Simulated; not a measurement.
All numbers below come from an electronic-structure code, DFT PBE, scalar-relativistic, plane waves, PAW. All cells share a 420 eV cutoff and Γ-centred k meshes spaced about 0.3 Å⁻¹ or finer (0.25 for metals, 2π included). These runs have no spin polarisation.

Temperature and zero-point effects are left out.

Two forms of Ti2Te2S were relaxed alike.

A.

```yaml
crystal:
  lattice:
    - [3.61820, 0.00000, 0.00000]
    - [-1.80910, 3.13346, 0.00000]
    - [0.00000, 0.00000, 10.20520]
  atoms:
    - { symbol: Ti, position: [0.66667, 0.33333, 0.87557] }
    - { symbol: Ti, position: [0.33333, 0.66667, 0.12443] }
    - { symbol: Te, position: [0.33333, 0.66667, 0.69244] }
    - { symbol: Te, position: [0.66667, 0.33333, 0.30756] }
    - { symbol: S, position: [0.00000, 0.00000, 0.00000] }
```

B.

```yaml
crystal:
  lattice:
    - [1.80919, 1.04454, 10.44616]
    - [-1.80919, 1.04454, 10.44616]
    - [0.00000, -2.08907, 10.44616]
  atoms:
    - { symbol: Ti, position: [0.37387, 0.37387, 0.37387] }
    - { symbol: Ti, position: [0.62613, 0.62613, 0.62613] }
    - { symbol: Te, position: [0.76681, 0.76681, 0.76681] }
    - { symbol: Te, position: [0.23319, 0.23319, 0.23319] }
    - { symbol: S, position: [0.00000, 0.00000, 0.00000] }
```

Question: Which form is favoured at zero pressure, and by what margin per atom?

Answer: They are level within the accuracy (1 meV/atom apart, with A the lower in these runs). A has space group P-3m1 (No. 164), 23.1 Å³/atom and no gap on its mesh; B has space group R-3m (No. 166), 23.7 Å³/atom and no gap. Counting S or Te atoms around Ti (for each partner element, those within 1.25 times its shortest distance or 1.15 times the sum of covalent radii, where it is the nearest in units of that sum or under 1.3), A and B both have Ti 6. Both come from trial cells of a structure search.

The k mesh leaves some 4 meV/atom of noise in the energy of each metallic cell. No dispersion correction is applied, so the spacing and binding between layers, chains or molecules are poorly described (P-3m1, R-3m), and this can change margins and order among such cells. These runs have no spin–orbit coupling, which can matter for Te. Trial moments fell under 0.15 μB along the way in P-3m1 and R-3m; another start might hold them. With atoms moved at random, A came back. B had no clear such test and can be a saddle point.

Wall time of the runs, where recorded: PBE cell relaxation (4 runs, 5 atoms), 76 s to 10 min each on one thread; PBE phonon run, 11 min on 3 threads. They ran on Intel Xeon at 2.5 GHz (Skylake/Cascade Lake). Launch command of the longest: `dft run input.yaml --threads 3 --pin off --max-ram 7680MiB --backend cpu --events-out ev --progress --plain --runs-dir out`. This isn't a like-for-like benchmark. The hosts were shared, and the program was a development build.
